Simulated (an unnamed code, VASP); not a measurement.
# CsI4 in VASP and in the unnamed code

```xyz
5
Lattice="0.0000 5.0969 5.0969 5.0969 0.0000 5.0969 5.0969 5.0969 0.0000" Properties=species:S:1:pos:R:3 pbc="T T T"
Cs    2.5485    2.5485    2.5485
I     6.3734    8.9174    6.3734
I     8.9174    8.9174    8.9174
I     8.9174    6.3734    6.3734
I     6.3734    6.3734    8.9174
```

The cell was built by a generator and needn't be a form met in nature.

Alike in both runs: task single point; functional PBE; k mesh 6 × 6 × 6; occupations gaussian, width 0.1 eV; no spin polarisation.

```csv
,VASP,unnamed code
version,VASP 6.6.1,unnamed code
potentials or method,"VASP PAW PBE potentials, release 64 (Cs_sv, I)","scalar-relativistic, plane waves, PAW"
plane-wave cutoff (eV),520,420
valence electrons in the cell,37,77
```

```tsv
	VASP	unnamed code	unnamed code less VASP
gap on the k mesh at the Fermi level (eV)	none	none	-
pressure (GPa)	0.0	0.0	0.00
rms of the force components (eV/Å)	0.007	0.007	+0.0004
```

Atom by atom the forces differ by 0.000 eV/Å (rms over components). A gap of «none» marks a metal or a gap that the smearing closes. The two sets of potentials don't hold the same shells in valence.

Caveats: an odd number of electrons without spin polarisation forces a metal; a magnetic or distorted state may lie lower. The runs have no spin-orbit coupling, so splittings on Cs, I are missing.

Run times:

- unnamed code: 96 s of wall time on 1 thread of an Intel Xeon Platinum 8488C (Sapphire Rapids), started by `dft run input.yaml --threads 1 --pin off --max-ram 2048MiB --backend cpu --events-out ev --progress --plain --runs-dir out`.

Each time is that of a single run on a shared host, so it is rough. A run may also have computed things that aren't shown. The unnamed code was a development build.
